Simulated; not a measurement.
Relaxing an invented Cd3Te5 structure

The calculation used DFT PBE, scalar-relativistic, plane waves, PAW. Cutoff 420 eV, Gaussian smearing, Γ-centred meshes. Cell and atoms relax first on a coarse mesh, the cell is then made exact in the group found at 0.06 to 0.08 Å, and last on a converged mesh; the steps can't lower the symmetry of their start. No spin polarisation.

The guess for Cd3Te5 was proposed by analogy with related compounds (P-43m, No. 215). Its size is a guess.

```cif
data_structure
_symmetry_space_group_name_H-M 'P-43m'
_symmetry_Int_Tables_number 215
_cell_length_a 6.2000
_cell_length_b 6.2000
_cell_length_c 6.2000
_cell_angle_alpha 90.000
_cell_angle_beta 90.000
_cell_angle_gamma 90.000
_cell_volume 238.33
loop_
_atom_site_label
_atom_site_type_symbol
_atom_site_symmetry_multiplicity
_atom_site_Wyckoff_symbol
_atom_site_fract_x
_atom_site_fract_y
_atom_site_fract_z
_atom_site_occupancy
Cd1 Cd 3 c 0.50000 0.00000 0.50000 1
Te1 Te 1 a 0.00000 0.00000 0.00000 1
Te2 Te 4 e 0.25000 0.75000 0.75000 1
```

Energies over the elements count from the elements' standard structures at the same level, with no fitted energy shifts.

Question: Describe the relaxed structure.

Answer: The symmetry stays P-43m (No. 215). The volume per atom grows by 31.7 %, from 29.8 to 39.2 Å³. The shortest distance goes from 2.68 Å (Cd–Te and Te–Te) to 2.88 Å (Cd–Te). Conventional cell: a = 6.796 Å. Around Cd lie 4 Te at 2.88 Å; around Te on a site of symmetry -43m lie 4 Te at 3.14 Å; Te on a site of symmetry 3m is surrounded by 3 Cd at 2.88 Å and 1 Te at 3.14 Å.

```
Cd Te
1.0
     6.79643    0.00000    0.00000
     0.00000    6.79643    0.00000
     0.00000    0.00000    6.79643
Cd Te
3 5
Cartesian
  3.3982 0.0000 3.3982
  3.3982 3.3982 0.0000
  0.0000 3.3982 3.3982
  0.0000 0.0000 0.0000
  1.8144 4.9820 4.9820
  4.9820 4.9820 1.8144
  4.9820 1.8144 4.9820
  1.8144 1.8144 1.8144
```

Question: Give its energy and gap.

Answer: The formation energy is −0.13 eV/atom and the gap on the 6×6×6 mesh of the 8-atom cell is 0 eV (a metal).

The last run used Gaussian smearing of 0.10 eV. Spin–orbit coupling, which can matter for Te, is left out. The reference form of Te is held partly by dispersion forces, which this level lacks. A structure relaxed within its symmetry needn't be a true minimum. Another cell of the same search, in Pm-3m, lies 76 meV/atom lower, so this cell isn't the stable form at this level.

Timing: 3 of the runs behind this (PBE cell relaxation; inputs of 8 atoms) took 57 s to 4.4 min of wall time each, on one thread of Arm Neoverse V2. Launch command: `dft run input.yaml --threads 1 --pin off --max-ram 2560MiB --backend cpu --events-out ev --progress --plain --runs-dir out`. The hosts were shared, and the program was a development build.
